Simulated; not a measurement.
Method: DFT PBE, scalar-relativistic, plane waves, PAW. Cutoff 420 eV, Γ-centred meshes of about 0.25 Å⁻¹ or finer for metals and 0.3 Å⁻¹ for insulators (2π included), Gaussian smearing. No spin polarisation.

All energies are static (0 K, no zero-point motion).

Two relaxed structures of Cd4O3:

A.

```
CELL_PARAMETERS angstrom
4.92566 0.00000 0.00000
0.00000 4.92566 0.00000
0.00000 0.00000 4.92566
ATOMIC_POSITIONS crystal
Cd 0.72318 0.27681 0.27681
Cd 0.27681 0.72318 0.27681
Cd 0.27681 0.27681 0.72318
Cd 0.72318 0.72318 0.72318
O 0.00000 0.00000 0.50000
O 0.50000 0.00000 0.00000
O 0.00000 0.50000 0.00000
```

B.

```
CELL_PARAMETERS angstrom
3.29107 0.00000 0.00000
-1.64553 2.85015 0.00000
0.00000 0.00000 11.17253
ATOMIC_POSITIONS crystal
Cd 0.33333 0.66667 0.37152
Cd 0.66667 0.33333 0.62848
Cd 0.66667 0.33333 0.89432
Cd 0.33333 0.66667 0.10568
O 0.00000 0.00000 0.23508
O 0.00000 0.00000 0.76492
O 0.00000 0.00000 0.50000
```

Problem. Which form is favoured at zero pressure, and by what margin per atom?

Solution. A is lower, by 63 meV/atom. A has space group P-43m (No. 215), 17.1 Å³/atom and a gap of 0.42 eV on its mesh; B has space group P-3m1 (No. 164), 15.0 Å³/atom and no gap. Counting O atoms around Cd (those within 1.25 times the shortest such distance or 1.15 times the sum of covalent radii, 1.27 where that leaves under three; a slash parts the counts of unlike sites), A has Cd 3 and B has Cd 3/6. The lower one is the more open, so pressure narrows the difference. In A, Cd has 3 O at 2.22 Å; O has 4 Cd at 2.22 Å. In B, Cd on its first site is surrounded by 6 O at 2.38–2.44 Å; around Cd on its second site lie 3 O at 2.39 Å; O on a site of symmetry 3m is surrounded by 6 Cd at 2.39–2.44 Å; 1 more site not described. Both come from trial cells of a structure search.

Kohn–Sham gaps at this level usually fall short of measured ones. Trial moments fell under 0.15 μB along the way in P-3m1; another start might hold them. With atoms moved at random, A came back. B had no clear such test and can be a saddle point.

Wall times with 7 atoms in the input, where recorded: PBE single point (2 runs), 14 s each; PBE cell relaxation (2 runs), 86 s to 2.1 min each. They ran on one thread of Arm Neoverse V2. Launch command: `dft run input.yaml --threads 1 --pin off --max-ram 2560MiB --backend cpu --events-out ev --progress --plain --runs-dir out`. The times give a sense of scale, and aren't a controlled comparison. The hosts were shared, and the program was a development build.
